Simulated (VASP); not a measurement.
# Sb: relaxation with set parts of the cell free, by free to move

Sb, P1 (no. 1), 6 atoms in the cell. LDA, constrained relaxation; PAW potentials Sb (LDA set).

| Free to move | Volume (Å³/atom) | Pressure in a fresh run at the final cell (GPa) | Pressure printed at the end of the relaxation (GPa) | Ionic steps, all stages | Electronic steps, all stages |
|---|---|---|---|---|---|
| atoms | 30.695 | -1.60 | -1.60 | 13 | 75 |
| atoms, shape and volume | 29.513 | 0.00 | 0.00 | 24 | 131 |
| atoms and shape at fixed volume | 30.695 | -1.57 | -1.57 | 16 | 99 |
| shape alone | 30.695 | -1.70 | -1.71 | 13 | 72 |
| shape and volume | 29.744 | 0.01 | 0.00 | 20 | 103 |
| volume alone | 29.799 | 0.00 | 0.00 | 5 | 47 |
| atoms and volume | 29.653 | -0.02 | -0.02 | 21 | 115 |
| atoms and the z components of the lattice | 29.801 | -0.57 | -0.57 | 15 | 96 |
| atoms and the x and y components of the lattice | 29.871 | -0.25 | -0.25 | 25 | 134 |
| atoms and the y and z components of the lattice | 29.535 | 0.00 | 0.00 | 18 | 109 |

Limits: the start was distorted on purpose (random strain, atoms moved at random), so the space group given is the start's and not the crystal's.

## Input of the first row

INCAR.step1:
```
PREC = Accurate
ENCUT = 250
EDIFF = 1E-6
ISMEAR = 1
SIGMA = 0.1
LREAL = F
LASPH = T
NELM = 100
ALGO = Normal
LWAVE = F
LCHARG = F
GGA = CA
IBRION = 2
NSW = 80
ISIF = 2
EDIFFG = -0.01
POTIM = 0.5
ISYM = 0
KPAR = 4
```

INCAR.step3, as INCAR.step1 but for:
```
- IBRION = 2
- NSW = 80
- EDIFFG = -0.01
- POTIM = 0.5
+ NSW = 0
```

KPOINTS:
```
k-points
0
Gamma
  7 7 2
```

POSCAR.step1:
```
Sb
1.0
    4.3232890000     -0.0103730000     -0.0044490000
   -2.1706280000      3.7701510000      0.0213930000
   -0.0116410000      0.0579200000     11.3151020000
Sb
6
Direct
    0.0088980000      0.0056040000      0.7672400000
    0.3250740000      0.6733080000      0.9013620000
    0.6646150000      0.3359610000      0.1007130000
    0.0034370000     -0.0042150000      0.2351060000
    0.3245370000      0.6600840000      0.4305780000
    0.6734400000      0.3292590000      0.5650010000
```

POSCAR.step3:
```
Sb
1.0
    4.3232890000     -0.0103730000     -0.0044490000
   -2.1706280000      3.7701510000      0.0213930000
   -0.0116410000      0.0579200000     11.3151020000
Sb
6
Direct
    0.0023900317      0.0048263437      0.7668601462
    0.3318472898      0.6646195792      0.8998508652
    0.6688079120      0.3368297871      0.0999406796
    0.9980715543      0.9965656476      0.2330216328
    0.3348326084      0.6686960664      0.4336345107
    0.6640516038      0.3284635760      0.5666921654
```

Commands (each step's output is kept before the next begins):
```
cat potpaw_LDA.64/Sb/POTCAR > POTCAR
cp INCAR.step1 INCAR
cp POSCAR.step1 POSCAR
mpirun -np 4 vasp_std > vasp.out
cp CONTCAR POSCAR
mpirun -np 4 vasp_std > vasp.out
# POSCAR: the CONTCAR of the step before
cp INCAR.step3 INCAR
cp POSCAR.step3 POSCAR
mpirun -np 4 vasp_std > vasp.out
```

Changes of the last row against the first:
```
(steps 1 and 2)
- ISIF = 2
+ ISIF = 3
+ LATTICE_CONSTRAINTS = .FALSE. .TRUE. .TRUE.
```

VASP 6.6.1 took 89 s on 4 cores (Intel Xeon Platinum 8375C @ 2.90GHz (Ice Lake)), a shared host.
